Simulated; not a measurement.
Input

```yaml
crystal:
  lattice:
    - [4.8244619529, 0.0, 0.0]
    - [0.0, 4.8244619529, 0.0]
    - [0.0, 0.0, 4.8244619529]
  atoms:
    - { symbol: Cs, position: [0.0, 0.0, 0.0] }
hamiltonian:
  xc: pbe
  pseudopotentials:
    kind: paw
    paw:
      Cs: "pseudopotentials/Cs.paw"
basis:
  ecutwfc: 420
  fft_grid_basis: typed
kpoints:
  mp_grid: { grid: [7, 7, 7], shift: [0, 0, 0] }
magnetization:
  spin_polarized: false
scf:
  occupations: { method: fermi_dirac, width: 0.1 }
  lower_state_search: "off"
output:
  stress: true
```

and its output:

```
Engine: dft, x86_64-unknown-linux-gnu
Pseudopotentials: kind: paw
Pseudopotential: Cs, paw, valence charge 9, recommended cutoff 420 eV (normal) 
Functional definition: PBE
  parameter kappa = 0.804
  parameter beta = 0.06672455060314922
  exchange = pbe_x(kappa = kappa, mu = beta*pi^2/3)
  correlation = pbe_c(beta = beta)
Crystal: 1 atoms, lattice volume = 112.291 Å³
Basis set: ecut = 420 eV, 2109 PW (Γ)
Bands: 9, of which v1, the nominal top of the filled ones, is band 5 counted from 1 (4 counted from 0)
Symmetry: 48 space group operations
Space group: Pm-3m (ITA 221), of the structure as read, at distance tolerance 4.8e-5 Å
k-points: 20 of 343
Non-local potential: Cs, projectors of the file, l = 0: 3, l = 1: 2, l = 2: 2, l = 3: 2
PAW form: soft (Blöchl's): semilocal exchange-correlation on the pseudo side does not see the compensation charge
PAW one-centre angular grid: Cs, 194 points (default); XC on 64 Gauss nodes
Initial density: superposition of atomic densities (neutral atoms: chi_scale 0, normalization atom), corrected by the library's trained network
Initial wavefunctions: pseudopotential atomic-orbital guess
Functional: x = pbe(κ = 0.804, μ = 0.2195149727645171), c = pbe(β = 0.06672455060314922)
SCF iter   1: F=—  HF=-5670.678159 eV  |F-HF|=—  |Δ(HF+E_count)|=         —  Δρ=4.43e-4  dr2=2.94e-4  ethr=1.77e-3  ⟨swp⟩=6.1  Hψ=1470  notcnv=0
SCF iter   2: F=—  HF=-5670.678834 eV  |F-HF|=—  |Δ(HF+E_count)|=   6.76e-4  Δρ=2.81e-4  dr2=1.57e-4  ethr=3.27e-6  ⟨swp⟩=2.4  Hψ=443  notcnv=0
SCF iter   3: F=—  HF=-5670.679086 eV  |F-HF|=—  |Δ(HF+E_count)|=   2.52e-4  Δρ=4.98e-5  dr2=2.60e-6  ethr=1.75e-6  ⟨swp⟩=2.2  Hψ=277  notcnv=0
SCF iter   4: F=—  HF=-5670.679088 eV  |F-HF|=—  |Δ(HF+E_count)|=   2.06e-6  Δρ=1.50e-5  dr2=2.92e-7  ethr=2.89e-8  ⟨swp⟩=2.0  Hψ=275  notcnv=0
iter 5 did not close the SCF: its close was put off for the readings that it lacked (scf_convergence_deferred on its scf_iter line)
SCF iter   5: F=-5670.679089 eV  HF=-5670.679089 eV  |F-HF|=1.16e-7  |Δ(HF+E_count)|=   5.19e-7  Δρ=6.01e-6  dr2=3.97e-8  ethr=3.25e-9  ⟨swp⟩=2.5  Hψ=280  notcnv=0
SCF iter   6: F=-5670.679089 eV  HF=-5670.679089 eV  |F-HF|=6.80e-9  |Δ(HF+E_count)|=   1.25e-7  Δρ=1.52e-6  dr2=2.21e-9  ethr=4.42e-10  ⟨swp⟩=3.0  Hψ=671  notcnv=0
SCF 1 converged in 6 iterations: F = -5670.679089 eV  dr2 = 2.21e-9
SCF converged after 6 iterations
Free energy (F): -5670.679089 eV
Harris-Foulkes:  -5670.679089 eV  (|F-HF|=6.80e-9)
Internal energy: -5670.637215 eV  (E = F + TS)
E sigma→0 (E₀):  -5670.658152 eV
Entropy (-TS):   -0.041873 eV (-41.873 meV/atom)
Fermi energy:    2.361045 eV
--- Per-component energies (eV) ---
  E_band       = -92.172523
  E_kinetic    = 140.878926
  E_local      = -400.336614  (includes V_loc(G=0)·N_el)
  E_nonlocal   = 30.265203
  E_hartree    = 141.239023
  E_xc         = -172.931438
  E_vxc        = -124.617151  (∫ρ·V_xc dr)
  E_paw        = -5066.777042  (= ΣΔE_a)
  E_vpaw       = -20.840605  (= ΣTr[D̂ρ^β])
  E_aug_tail   = -0.000001  (compensation charges beyond the density's cutoff)
  E_ewald      = -342.975272
  E_smearing   = -0.041873  (= −TS)
  E_closure    = 0.000000  (closes the sum)
  Σ components = -5670.679089   (vs F -5670.679089, Δ=0.00e0)
--- Stress (GPa, compression-positive) ---
        0.250897      -0.000000      -0.000000
       -0.000000       0.250897       0.000000
        0.000000       0.000000       0.250897
  P = ⅓ Tr σ = 0.2509 GPa (2.509 kbar)
```

Run time: the PBE equation of state behind this took 1.6 s (wall time) on one thread (processor not recorded). The program was a development build.
